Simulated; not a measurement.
Computed with DFT PBE, scalar-relativistic, plane waves, PAW. All cells share a 420 eV cutoff and Γ-centred k meshes spaced about 0.3 Å⁻¹ or finer (0.25 for metals, 2π included). Collinear spin where magnetic atoms keep a moment.

Temperature and zero-point effects are left out.

Two relaxed structures of Cr4GeS2:

A. (opposed, unequal moments up to 3.1 μB) Space group P4/mmm (No. 123), tetragonal, a = 3.551 Å, c = 8.348 Å. Around Cr on a site of symmetry mmm lie 4 S at 2.36 Å, 4 Cr at 2.51 Å and 4 Cr at 2.78 Å; Cr on a site of symmetry 4mm is surrounded by 4 S at 2.58 Å, 4 Cr at 2.78 Å and 4 Ge at 3.23 Å; around Ge lie 2 S at 2.62 Å; S has 4 Cr at 2.36 Å, 4 Cr at 2.58 Å and 1 Ge at 2.62 Å.

B. (ferromagnetic moments up to 1.6 μB) Space group P4/mmm (No. 123), tetragonal, a = 4.049 Å, c = 5.687 Å. Cr is surrounded by 4 S at 2.47–2.48 Å, 2 Ge at 2.48 Å and 6 Cr at 2.82–2.87 Å; Ge has 8 Cr at 2.48 Å and 6 S at 2.84–2.86 Å; around S on its first site lie 8 Cr at 2.48 Å and 4 Ge at 2.86 Å; S on its second site has 8 Cr at 2.47 Å and 2 Ge at 2.84 Å.

Question: Which would you expect to be lower, and how large is the difference?

Answer: A is lower, by 89 meV/atom. A has space group P4/mmm (No. 123), 15.0 Å³/atom and no gap on its mesh; B has space group P4/mmm (No. 123), 13.3 Å³/atom and no gap. Counting Ge or S atoms around Cr (for each partner element, those within 1.25 times its shortest distance or 1.15 times the sum of covalent radii, where it is the nearest in units of that sum or under 1.3; a plus sign parts groups by distance over the sum of covalent radii; a slash parts the counts of unlike sites), A has Cr 4/4+4 and B has Cr 6. Their magnetic states differ too, which can make part of the margin. The lower one is the more open, so pressure narrows the difference. Even the lower one lies +0.19 eV/atom against the reference forms of the elements (uncorrected), so neither is stable at this level. Both come from trial cells of a structure search, whose lowest cell (Amm2, 14.6 Å³/atom) lies 170 meV/atom below the lower of the two.

No Hubbard U is applied to the 3d shell of Cr. Another magnetic order may lie lower. Cells relaxed within their symmetry can be saddle points. Some types were kept out of the candidates beforehand, so the set may lack a known form.

Timing: 3 of the runs behind this (PBE cell relaxation; inputs of 7 atoms) took 51 s to 11 min of wall time each, on one thread of AMD EPYC 9R45 (Zen 5). Launch command: `dft run input.yaml --threads 1 --pin off --max-ram 2560MiB --backend cpu --events-out ev --progress --plain --runs-dir out`. The hosts were shared with other jobs. The program was a development build.
